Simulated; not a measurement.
Below is a relaxed structure of Fe3Co. The cell was found from a structure generator's guess, not taken from experiment.

The calculation used DFT PBE, scalar-relativistic, plane waves, PAW. Cutoff 420 eV, Γ-centred mesh, Gaussian smearing, collinear spin.

```yaml
crystal:
  lattice:
    - [2.47266, 0.00000, 0.00000]
    - [-1.23633, 2.14139, 0.00000]
    - [0.00000, 0.00000, 8.10265]
  atoms:
    - { symbol: Fe, position: [0.33333, 0.66667, 0.75193] }
    - { symbol: Fe, position: [0.33333, 0.66667, 0.24605] }
    - { symbol: Fe, position: [0.66667, 0.33333, 0.50761] }
    - { symbol: Co, position: [0.66667, 0.33333, 0.99442] }
```

Formation energies are uncorrected and refer to the elements' standard structures at the same level.

Q: What space group does it have?

A: P3m1 (No. 156), with Fe and Co ordered on hcp sites. Conventional cell: a = 2.473 Å, c = 8.103 Å. Fe on its first site is surrounded by 3 Co at 2.43 Å and 9 Fe at 2.44–2.47 Å; Fe on its second site has 9 Fe at 2.47–2.56 Å and 3 Co at 2.49 Å; Fe on its third site has 12 Fe at 2.44–2.56 Å; Co has 6 Fe at 2.43–2.49 Å and 6 Co at 2.47 Å.

Q: What is its formation energy per atom?

A: +0.12 eV/atom. The separate elements lie lower, so it is unstable against them.

Q: Is it a metal?

A: Yes, bands cross the Fermi level on the 24×24×6 mesh.

Q: Which magnetic moments does it keep?

A: 0.32 μB per atom net, the space between the atoms included; by site: Fe -1.4, 2.0, 1.4; Co -0.6 μB.

The last run used collinear spin, a 24×24×6 mesh (in the run's order of axes) for its 4-atom cell and Gaussian smearing of 0.10 eV. Another magnetic order may lie lower. Symmetry constrained the relaxation, so the result can be a saddle point.

Wall times with 4 atoms in the input, where recorded: PBE single point, 6.1 s; PBE cell relaxation (2 runs), 23 s to 6.9 min each. They ran on 4 threads of Arm Neoverse V2. Launch command: `dft run input.yaml --threads 4 --pin off --max-ram 8192MiB --backend cpu --events-out ev --progress --plain --runs-dir out`. Each time covers all that its run computed. The hosts were shared, so the times are rough. The program was a development build.
